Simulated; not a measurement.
**Sn started on a Ba site in cubic perovskite BaZrO3, 40 atoms, charge 0**

Method: DFT, PBEsol, PAW, plane waves.

Command:

```sh
dft run in.yaml --threads 7 --pin off --max-ram 13300MiB --runs-dir r --events-out ev --progress --plain
```

The input less its lattice and atoms:

```yaml
crystal:
  symmetry: { detect: false }
kpoints:
  mp_grid: { grid: [1, 1, 1], shift: [0.25, 0.25, 0.25] }
hamiltonian:
  xc: pbesol
scf:
  occupations: { method: fermi_dirac, width: 0.01 }
relax:
  f_tol: 0.03
  max_steps: 80
  escape_saddle: false
  adjacent_minimum: "off"
output:
  forces: true
  eigenvalues: true
  populations: true
```

Start:

```
Ba Sn Zr O
1.0
     8.36196    0.00000    0.00000
     0.00000    8.36196    0.00000
     0.00000    0.00000    8.36196
Ba Sn Zr O
7 1 8 24
Cartesian
  0.0313 8.3521 0.0114
  0.0065 8.3552 4.1815
  8.3551 4.1887 0.0045
  8.3455 4.1678 4.1561
  4.1873 0.0328 0.0182
  4.1913 0.0120 4.2027
  4.1513 4.2066 0.0354
  4.1523 4.1521 4.1525
  2.0720 2.0480 2.0716
  2.1033 2.0889 6.2499
  2.0980 6.2889 2.1109
  2.0877 6.3086 6.2462
  6.2671 2.0642 2.0626
  6.3104 2.0900 6.2618
  6.2663 6.2812 2.1377
  6.2822 6.2801 6.2679
  2.0900 2.1208 0.0211
  2.1037 2.1152 4.1787
  2.0663 6.2737 0.0140
  2.0872 6.2629 4.2404
  6.2639 2.1181 0.0068
  6.2659 2.0992 4.1690
  6.2435 6.2655 0.0127
  6.2537 6.3101 4.1799
  0.0007 2.1065 2.1016
  8.3358 2.1049 6.2510
  8.3330 6.2997 2.0843
  8.3456 6.2579 6.2999
  4.1636 2.1084 2.0646
  4.2077 2.0887 6.2547
  4.1705 6.2498 2.0824
  4.1897 6.2987 6.3034
  2.0941 8.3569 2.0680
  2.0891 8.3486 6.2769
  2.0872 4.1746 2.0708
  2.1173 4.1828 6.2679
  6.3047 8.3307 2.0882
  6.2258 0.0084 6.2799
  6.2650 4.2086 2.0975
  6.2606 4.2118 6.2815
```

Steps:

```
 step  energy less the first (eV)  largest force component (eV/Å)
start                       0.000                           1.304
    1                      -0.313                           0.414
    2                      -0.380                           0.316
    3                      -0.503                           0.504
    4                      -0.643                           0.742
    5                      -0.716                           0.440
    6                      -0.777                           0.179
    7                      -0.824                           0.177
    8                      -0.844                           0.091
    9                      -0.859                           0.012
   10                      -0.859                           0.050
   11                      -0.861                           0.003
```

A structure on the way, about -0.38 eV from the start:

```xyz
40
Lattice="8.3620 0.0000 0.0000 0.0000 8.3620 0.0000 0.0000 0.0000 8.3620" Properties=species:S:1:pos:R:3 pbc="T T T"
Ba    8.3547    8.3265    0.0022
Ba    8.3421    0.0049    4.1775
Ba    0.0068    4.2159    0.0072
Ba    8.3527    4.1798    4.1745
Ba    4.1989    8.3413    8.3386
Ba    4.2091    8.3611    4.2128
Ba    4.1853    4.2114    8.3497
Sn    4.0853    3.9797    4.0979
Zr    2.0894    2.0905    2.0786
Zr    2.1019    2.1140    6.2619
Zr    2.1062    6.2753    2.0903
Zr    2.0983    6.2901    6.2470
Zr    6.2657    2.1013    2.0846
Zr    6.2833    2.1035    6.2700
Zr    6.2704    6.2768    2.1200
Zr    6.2622    6.2621    6.2735
O     2.0845    2.1044    0.0033
O     2.1122    2.1177    4.1864
O     2.0688    6.2770    0.0082
O     2.0683    6.2867    4.1896
O     6.2699    2.1071    0.0105
O     6.2587    2.0891    4.1830
O     6.2652    6.2878    0.0068
O     6.2814    6.3301    4.1860
O     0.0006    2.1038    2.1191
O     8.3529    2.0985    6.2519
O     8.3612    6.2881    2.0976
O     8.3535    6.2797    6.2883
O     4.1818    2.1139    2.1116
O     4.1756    2.0769    6.2579
O     4.1742    6.2805    2.0819
O     4.1744    6.3189    6.3099
O     2.0883    0.0079    2.0976
O     2.0774    0.0103    6.2723
O     2.0924    4.1908    2.1110
O     2.0954    4.1844    6.2744
O     6.2774    0.0134    2.0925
O     6.2566    0.0126    6.2777
O     6.2845    4.1923    2.1096
O     6.2670    4.1897    6.2763
```

End:

```
Ba Sn Zr O
1.0
     8.36196    0.00000    0.00000
     0.00000    8.36196    0.00000
     0.00000    0.00000    8.36196
Ba Sn Zr O
7 1 8 24
Direct
  0.99136 0.99233 0.99153
  0.99200 0.99582 0.50517
  0.99510 0.50517 0.99223
  0.99116 0.50070 0.50230
  0.50404 0.99289 0.99547
  0.50158 0.99203 0.50048
  0.49946 0.50280 0.99121
  0.45754 0.45896 0.45579
  0.24255 0.24350 0.24335
  0.24964 0.25008 0.75065
  0.24879 0.75145 0.25009
  0.25008 0.74851 0.74639
  0.75047 0.25047 0.24944
  0.74573 0.25117 0.74803
  0.74757 0.74677 0.25067
  0.74550 0.74653 0.74612
  0.23896 0.26884 0.00280
  0.28193 0.25238 0.49987
  0.25460 0.73844 0.00218
  0.23886 0.77251 0.50069
  0.76405 0.24287 0.00275
  0.74079 0.25048 0.50096
  0.74673 0.75880 0.00059
  0.76808 0.75643 0.50030
  0.00215 0.23920 0.27107
  0.00146 0.25568 0.73528
  0.00206 0.76588 0.24140
  0.99981 0.74798 0.75945
  0.49944 0.28423 0.24993
  0.50003 0.24012 0.77430
  0.50041 0.74050 0.25122
  0.49962 0.76927 0.75517
  0.27188 0.00317 0.24219
  0.24061 0.00318 0.76234
  0.24888 0.50033 0.28064
  0.24995 0.50148 0.74486
  0.73375 0.00252 0.25422
  0.75884 0.00097 0.74854
  0.77456 0.50102 0.24116
  0.75460 0.50069 0.76812
```

Self-consistency was reached.

Time: 54 s of wall time on 7 threads of a Neoverse-V2 processor, on a host shared with other runs; peak host memory 1.2 GiB.

(1) How much energy did the relaxation gain, and which atom moved most?

The one k point has no symmetry partners, which can distort the end along one axis.

Answers

(1) 0.86 eV in 11 steps, from a start with small random displacements (the gain also holds any tilting of the ideal host); atom 8 (Sn) moved 0.57 Å, the median atom 0.12 Å (drift of the whole cell removed).
